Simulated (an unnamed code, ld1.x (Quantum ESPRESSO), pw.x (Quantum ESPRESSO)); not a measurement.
From atom to crystal: TM potential for boron (B)

ld1.x (Quantum ESPRESSO) 7.5 input, shortened:

```
&input
   title='B', zed=5., rel=1, dft='PBESOL', iswitch=3,
   config='[He] 2s2 2p1 3d-2'
 /
 &inputp
   pseudotype=2, tm=.true., lloc=2,
   nlcc=.false.
 /
3
2S  1  0   2.00   0.00  1.55  1.55  0.0
2P  2  1   1.00   0.00  2.65  2.65  0.0
3D  3  2  -2.00   0.25  2.20  2.20  0.0
 &test
   configts(1)='2s2 2p1'
 /
```

Atomic tests: cutoffs needed: 18 Ry and 50 Ry (the cutoffs (Ry, on a coarse ladder) from which the occupation-weighted sum of valence levels, in a spherical-Bessel basis at the reference potential, stays within 10 and 1 mRy of its value at 400 Ry); ghost test: no extra level below or beside the all-electron valence levels (s, p, d, f tested) (spherical-Bessel basis up to 400 Ry, 20 bohr box); largest excitation error: +180 meV (all-electron minus pseudo) for 2s1 2p0, out of 7 test configurations.

Crystal test: bcc B in pw.x 7.5, no spin, 18³ k-points, Fermi–Dirac smearing 0.01 Ry, cutoffs 60/240 Ry. The reference is all-electron LAPW (unnamed code) with the same functional, mesh and smearing; V0 and B0 come from Birch–Murnaghan fits to the pressures at five volumes. Errors are pseudo minus all-electron; Δ is the rms difference of the E(V) curves that follow from these fits, minima aligned, over ±6 % about the mean V0. Mesh and smearing are coarse, so the numbers serve the comparison and aren't converged zero-temperature values; the lattice is a test structure that the element need not adopt.

All-electron: a0 = 2.298 Å (V0 = 6.07 Å³/atom), B0 = 237.8 GPa.

Question: How far does the potential miss the all-electron equation of state?

Answer: mean pressure error (GPa): -7.66; a0 (Å): 2.272; a0 error (%): -1.15; B0 error (%): +0.5; Δ (meV/atom): 10.9. The largest radius (2.65 bohr) exceeds half the bond length (1.88 bohr), so the spheres overlap, which is one possible source of error among others. This is a poor potential for the solid.

| V (Å³/atom) | P all-electron (GPa) | P pseudo (GPa) |
| --- | --- | --- |
| 5.793 | 12.35 | 2.95 |
| 5.946 | 5.20 | -3.20 |
| 6.098 | -1.07 | -8.62 |
| 6.250 | -6.52 | -13.33 |
| 6.403 | -11.24 | -17.41 |

Question: At the middle volume, how do free energy and pressure move when the wave cutoff is lowered (ecutrho kept at four times it)?

Answer:

```tsv
cutoff (Ry)	shift of F (meV/atom)	shift of P (GPa)
27	+19.6	-0.22
36	+14.8	-0.42
48	+4.6	-0.48
```

Input at the middle volume:

```
&control
  calculation='scf', prefix='x', pseudo_dir='./', outdir='./tmp', tstress=.true., disk_io='none'
/
&system
  ibrav=0, nat=1, ntyp=1, ecutwfc=60, ecutrho=240, nbnd=8,
  occupations='smearing', smearing='fd', degauss=0.01
/
&electrons
  conv_thr=1e-09, mixing_beta=0.4, electron_maxstep=70
/
ATOMIC_SPECIES
B 1.0 B.UPF
CELL_PARAMETERS angstrom
  -1.15091295 1.15091295 1.15091295
  1.15091295 -1.15091295 1.15091295
  1.15091295 1.15091295 -1.15091295
ATOMIC_POSITIONS crystal
B 0.0000 0.0000 0.0000
K_POINTS automatic
18 18 18 0 0 0
```

```bash
pw.x < B.scf.in > B.scf.out
```

Lines of the output:

```
Message from routine setup:
     using ibrav=0 with symmetry is DISCOURAGED, use correct ibrav instead
     lattice parameter (alat)  =       3.7671  a.u.
     unit-cell volume          =      41.1513 (a.u.)^3
     number of electrons       =         3.00
     number of Kohn-Sham states=            8
     kinetic-energy cutoff     =      60.0000  Ry
     charge density cutoff     =     240.0000  Ry
     scf convergence threshold =      1.0E-09
     Exchange-correlation= PBESOL
     number of k points=   195  Fermi-Dirac smearing, width (Ry)=  0.0100
     iteration #  1     ecut=    60.00 Ry     beta= 0.40
     total energy              =      -5.54077981 Ry
     estimated scf accuracy    <       0.00092242 Ry
     iteration #  2     ecut=    60.00 Ry     beta= 0.40
     total energy              =      -5.54109936 Ry
     estimated scf accuracy    <       0.00031430 Ry
     iteration #  3     ecut=    60.00 Ry     beta= 0.40
     total energy              =      -5.54112475 Ry
     estimated scf accuracy    <       0.00000091 Ry
     iteration #  4     ecut=    60.00 Ry     beta= 0.40
     total energy              =      -5.54112510 Ry
     estimated scf accuracy    <       0.00000014 Ry
     iteration #  5     ecut=    60.00 Ry     beta= 0.40
     total energy              =      -5.54112512 Ry
     estimated scf accuracy    <          4.1E-09 Ry
     iteration #  6     ecut=    60.00 Ry     beta= 0.40
     the Fermi energy is    13.7542 ev
!    total energy              =      -5.54112512 Ry
     estimated scf accuracy    <          5.4E-11 Ry
     smearing contrib. (-TS)   =      -0.00100738 Ry
     The total energy is F=E-TS. E is the sum of the following terms:
     one-electron contribution =       4.14748558 Ry
     hartree contribution      =       0.01207889 Ry
     xc contribution           =      -2.16992304 Ry
     ewald contribution        =      -7.52975916 Ry
     convergence has been achieved in   6 iterations
          total   stress  (Ry/bohr**3)                   (kbar)     P=      -86.15
     Message from routine punch:
     Nothing written, as per user request (disk_io='none')
```

The run at the middle volume (195 k-points, 6 iterations) took about 3.4 s on one core of a shared host (Intel(R) Xeon(R) Platinum 8488C, 192 threads, 744 GiB, load 15).
